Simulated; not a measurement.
NbTe₂, one cell by several methods

```
Nb Te
1.0
     0.00000    3.43288    3.43288
     3.43288    0.00000    3.43288
     3.43288    3.43288    0.00000
Nb Te
1 2
Direct
  0.00000 0.00000 0.00000
  0.25000 0.25000 0.25000
  0.75000 0.75000 0.75000
```

Atom numbers follow the list: Nb1, Te2, Te3.

The structure comes from a relaxation in the same program, started in the fluorite type, and has space group Fm-3m. Whether it is a known phase or the ground state wasn't checked.

Spin polarisation is left out, and whether a magnetic state lies lower isn't shown here.

No spin–orbit coupling, which matters for the heavy atoms here.

Levels of theory: DFT, PBE, PAW with the program's default frozen-core files, scalar-relativistic; DFT, PBE, all-electron PAW with datasets made for the crystal, scalar-relativistic; DFT, PBE, all-electron LAPW, scalar-relativistic.

For PAW: a Γ-centred 9×9×9 k mesh, Fermi–Dirac smearing of 0.03 eV, cutoff 420 eV, no spin polarisation. The crystal-made all-electron datasets (AE datasets) take a cutoff of 240 eV at this cell. LAPW targets a basis error of 1 meV/atom. The runs share mesh, smearing and spin set-up. Plane-wave (PAW) pressures include the program's estimate of the Pulay term.

Stress and pressure are positive in compression.

Levels count from the Fermi level.

| quantity | PAW | AE datasets | LAPW |
| --- | --- | --- | --- |
| pressure (GPa) | 0.02 | 0.02 | 0.02 |
| highest filled level at X (eV) | -0.615 | -0.616 | -0.616 |
| lowest empty level at X (eV) | 0.166 | 0.166 | 0.166 |
| highest filled level at Γ (eV) | -0.094 | -0.094 | -0.094 |
| lowest empty level at Γ (eV) | 3.360 | 3.362 | 3.362 |

Run times: 3 timed runs behind this (inputs of 3 atoms) needed 24 to 54 s of wall time each, on one thread of Intel Xeon Platinum 8488C (Sapphire Rapids). Launch command: `dft run input.yaml --threads 1 --pin off --max-ram 3072MiB --backend cpu --events-out ev --progress --plain --runs-dir out`. The hosts were shared with other jobs. The program was a development build.
